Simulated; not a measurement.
Recipe of this trial structure of DyAgH2: random cell by space group and Wyckoff sites (Fddd, No. 70). Its size is a rough estimate.

```xyz
8
Lattice="0.0000 4.7692 5.1558 2.8796 0.0000 5.1558 2.8796 4.7692 0.0000" Properties=species:S:1:pos:R:3 pbc="T T T"
Dy    1.4398    2.3846    2.5779
Dy    0.0000    0.0000    0.0000
Ag    4.3195    7.1539    7.7337
Ag    2.8796    4.7692    5.1558
H     4.3195    5.6096    7.7337
H     4.3195    8.6981    7.7337
H     2.8796    6.3135    5.1558
H     2.8796    3.2250    5.1558
```

Method: DFT PBE, scalar-relativistic, plane waves, PAW, and for the lanthanide a 4f-in-core norm-conserving potential. Cutoff 630 eV, Gaussian smearing, Γ-centred meshes. Cell and atoms relax first on a coarse mesh, the cell is then made exact in the group found at 0.06 to 0.08 Å, and last on a converged mesh; the steps can't lower the symmetry of their start. No spin polarisation.

A guess keeps its type if space group and coordination stay and the shape of the cell changes little (axis ratios within about 15 %, angles within 6°); the volume may change.

Question: Does it keep its structure type, or change into something else?

Answer: It doesn't keep its type. The symmetry goes from Fddd (No. 70) to I4_1/amd (No. 141). The volume per atom shrinks by 26.2 %, from 17.7 to 13.1 Å³. The shortest distance goes from 1.54 Å (Ag–H) to 2.22 Å (Dy–H). Counting neighbours within 15 % of an atom's shortest distance, the start has Ag 2, Dy 12, H 1 and the end Ag 4, Dy 6, H 5. In detail, at the end around Dy lie 6 H at 2.22–2.24 Å, 4 Ag at 3.07 Å, 4 Ag at 3.52 Å and 4 Dy at 3.52 Å; Ag is surrounded by 4 H at 2.24 Å, 4 Dy at 3.07 Å, 2 H at 3.32 Å, 4 Ag at 3.52 Å and 4 Dy at 3.52 Å; H is surrounded by 3 Dy at 2.22–2.24 Å and 2 Ag at 2.24 Å.

```cif
data_structure
_symmetry_space_group_name_H-M 'I4_1/amd:1'
_symmetry_Int_Tables_number 141
_cell_length_a 4.3424
_cell_length_b 4.3424
_cell_length_c 11.0831
_cell_angle_alpha 90.000
_cell_angle_beta 90.000
_cell_angle_gamma 90.000
_cell_volume 208.99
loop_
_atom_site_label
_atom_site_type_symbol
_atom_site_symmetry_multiplicity
_atom_site_Wyckoff_symbol
_atom_site_fract_x
_atom_site_fract_y
_atom_site_fract_z
_atom_site_occupancy
Dy1 Dy 4 a 0.00000 0.00000 0.00000 1
Ag1 Ag 4 b 0.50000 0.50000 0.00000 1
H1 H 8 e 0.00000 0.00000 0.20032 1
```

The last run used a 10×10×10 mesh for its 8-atom cell and Gaussian smearing of 0.10 eV. A later test with randomly moved atoms came back to the same energy, though modes that don't fit the test's cell weren't probed.

The lanthanide is trivalent by construction, without f bands, f moments or other valences.

Of two of the runs behind this (PBE cell relaxation; inputs of 8 atoms), the shorter took 2.8 min of wall time and the longer 3.2 min, on one thread of Arm Neoverse V2. Launch command: `dft run input.yaml --threads 1 --pin off --max-ram 2816MiB --backend cpu --events-out ev --progress --plain --runs-dir out`. The hosts were shared, and the program was a development build.
